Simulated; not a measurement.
CoSi3Ni2: rattling a relaxed structure

The structure comes from a generated guess, relaxed at this level; another structure or a mixture of phases may lie lower.

All numbers below come from an electronic-structure code, DFT PBE, scalar-relativistic, plane waves, PAW. Cutoff 420 eV; k points 12×4×8 on the computed 12-atom cell (Γ-centred); Gaussian smearing, width 0.10 eV; no spin polarisation.

The cell below (12 atoms, space group Pmmn (No. 59)) is relaxed within its symmetry.

```
Co Si Ni
1.0
     3.18475    0.00000    0.00000
     0.00000    9.21034    0.00000
     0.00000    0.00000    4.72855
Co Si Ni
2 6 4
Direct
  0.50000 0.50000 0.66153
  0.00000 0.00000 0.33847
  0.50000 0.83975 0.15650
  0.50000 0.16025 0.15650
  0.50000 0.50000 0.16299
  0.00000 0.66025 0.84350
  0.00000 0.00000 0.83701
  0.00000 0.33975 0.84350
  0.50000 0.82771 0.66180
  0.50000 0.17229 0.66180
  0.00000 0.67229 0.33820
  0.00000 0.32771 0.33820
```

For the test it was strained at random (σ = 1.5 % a component), the atoms were moved at random (σ = 0.15 Å), and all was relaxed again on a coarse 6×6×4 mesh (in the run’s order of axes) with 0.20 eV smearing, with no symmetry imposed.

Trial moments died out on the coarse mesh, so the last step has no spin; another magnetic start might hold.

Problem. Is the structure stable against such a distortion?

Solution. It returns, within 1 meV/atom of the unmoved cell on that mesh and with the same symmetry when read at 0.1 Å. No instability shows in this cell; modes of other wave vectors, which need another repeat, aren't tested.

Wall-clock times with 12 atoms in the input, where recorded: PBE single point (2 runs), 8.5 to 25 s each; PBE cell relaxation (2 runs), 2.9 to 3.1 min each. They ran on 4 threads of Arm Neoverse V1. Launch command: `dft run input.yaml --threads 4 --pin off --max-ram 8192MiB --backend cpu --events-out ev --progress --plain --runs-dir out`. This isn't a like-for-like benchmark. The hosts were shared, so the times are rough. The program was a development build.
